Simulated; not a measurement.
Method: DFT PBE, scalar-relativistic, plane waves, PAW. All cells share a 420 eV cutoff and Γ-centred k meshes spaced about 0.3 Å⁻¹ or finer (0.25 for metals, 2π included). No spin polarisation.

All energies are static (0 K, no zero-point motion).

Two relaxed structures of Mg4S:

A.

```yaml
crystal:
  lattice:
    - [3.64906, 0.00000, 0.00000]
    - [0.00000, 3.64906, 0.00000]
    - [0.00000, 0.00000, 8.37184]
  atoms:
    - { symbol: Mg, position: [0.00000, 0.00000, 0.00000] }
    - { symbol: Mg, position: [0.50000, 0.50000, 0.19415] }
    - { symbol: Mg, position: [0.50000, 0.50000, 0.80585] }
    - { symbol: Mg, position: [0.00000, 0.00000, 0.50000] }
    - { symbol: S, position: [0.50000, 0.50000, 0.50000] }
```

B.

```yaml
crystal:
  lattice:
    - [1.74800, 1.00921, 10.68633]
    - [-1.74800, 1.00921, 10.68633]
    - [0.00000, -2.01842, 10.68633]
  atoms:
    - { symbol: Mg, position: [0.61804, 0.61804, 0.61804] }
    - { symbol: Mg, position: [0.20648, 0.20648, 0.20648] }
    - { symbol: Mg, position: [0.79352, 0.79352, 0.79352] }
    - { symbol: Mg, position: [0.38196, 0.38196, 0.38196] }
    - { symbol: S, position: [0.00000, 0.00000, 0.00000] }
```

Task: Which is lower in energy, and by how much?

Result: B is lower, by 38 meV/atom. A has space group P4/mmm (No. 123), 22.3 Å³/atom and no gap on its mesh; B has space group R-3m (No. 166), 22.6 Å³/atom and no gap. In A, around Mg on a site of symmetry 4/mmm lie 8 Mg at 3.05 Å; around Mg on a site of symmetry 4mm lie 1 S at 2.56 Å and 4 Mg at 3.05 Å; around S lie 6 Mg at 2.56–2.58 Å; 1 more site not described. In B, around Mg on its first site lie 3 S at 2.55 Å and 3 Mg at 3.22 Å; around Mg on its second site lie 6 Mg at 3.22–3.25 Å and 6 Mg at 3.50 Å; around S lie 6 Mg at 2.55 Å. Both come from trial cells of a structure search, whose lowest cell (P-3m1, 22.5 Å³/atom) lies 41 meV/atom below the lower of the two.

With atoms moved at random, B came back. A had no clear such test and can be a saddle point. Some structure types and database cells were kept out of the candidates from the start, so a known form may be missing.

Run times: 3 of the runs behind this (PBE cell relaxation; inputs of 5 to 10 atoms) needed 69 s to 5.5 min of wall time each, on one thread of AMD EPYC (Zen 3). Launch command: `dft run input.yaml --threads 1 --pin off --max-ram 2560MiB --backend cpu --events-out ev --progress --plain --runs-dir out`. The hosts were shared, so the times are rough. The program was a development build.
